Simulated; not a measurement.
Method: DFT PBE, scalar-relativistic, plane waves, PAW. All cells share a 420 eV cutoff and Γ-centred k meshes spaced at most about 0.3 Å⁻¹ (about 0.25 or finer for metals, 2π included). No spin polarisation.

Temperature and zero-point effects are left out.

Two relaxed structures of ScIn₂Se₂:

A.

```cif
data_structure
_symmetry_space_group_name_H-M 'P6_3/mmc'
_symmetry_Int_Tables_number 194
_cell_length_a 3.8047
_cell_length_b 3.8047
_cell_length_c 22.0172
_cell_angle_alpha 90.000
_cell_angle_beta 90.000
_cell_angle_gamma 120.000
_cell_volume 276.02
loop_
_atom_site_label
_atom_site_type_symbol
_atom_site_symmetry_multiplicity
_atom_site_Wyckoff_symbol
_atom_site_fract_x
_atom_site_fract_y
_atom_site_fract_z
_atom_site_occupancy
Sc1 Sc 2 a 0.00000 0.00000 0.00000 1
In1 In 4 f 0.66667 0.33333 0.82102 1
Se1 Se 4 f 0.66667 0.33333 0.42821 1
```

B.

```cif
data_structure
_symmetry_space_group_name_H-M 'P-3m1'
_symmetry_Int_Tables_number 164
_cell_length_a 3.7982
_cell_length_b 3.7982
_cell_length_c 11.1013
_cell_angle_alpha 90.000
_cell_angle_beta 90.000
_cell_angle_gamma 120.000
_cell_volume 138.70
loop_
_atom_site_label
_atom_site_type_symbol
_atom_site_symmetry_multiplicity
_atom_site_Wyckoff_symbol
_atom_site_fract_x
_atom_site_fract_y
_atom_site_fract_z
_atom_site_occupancy
Sc1 Sc 1 a 0.00000 0.00000 0.00000 1
In1 In 2 c 0.00000 0.00000 0.64587 1
Se1 Se 2 d 0.66667 0.33333 0.85720 1
```

Problem. Which would you expect to be lower, and how large is the difference?

Solution. They are level within the accuracy (under 1 meV/atom apart). A has space group P6_3/mmc (No. 194), 27.6 Å³/atom and no gap on its mesh; B has space group P-3m1 (No. 164), 27.7 Å³/atom and no gap. Counting Se atoms around In and Sc (those within 1.25 times the shortest such distance or 1.15 times the sum of covalent radii, 1.27 where that leaves under three; the shortest distance is added where it exceeds 1.18 times the sum of covalent radii), A and B both have Sc 6, In 3 from 3.2 Å. Both come from invented guesses.

For metals, differences of a few meV/atom aren't resolved. In P-3m1 an odd number of electrons in the primitive cell allows no gap without spin; a larger cell or a magnetic state could open one. A magnetic state wasn't ruled out in cells without spin, among them P-3m1. Cells relaxed within their symmetry can be saddle points.
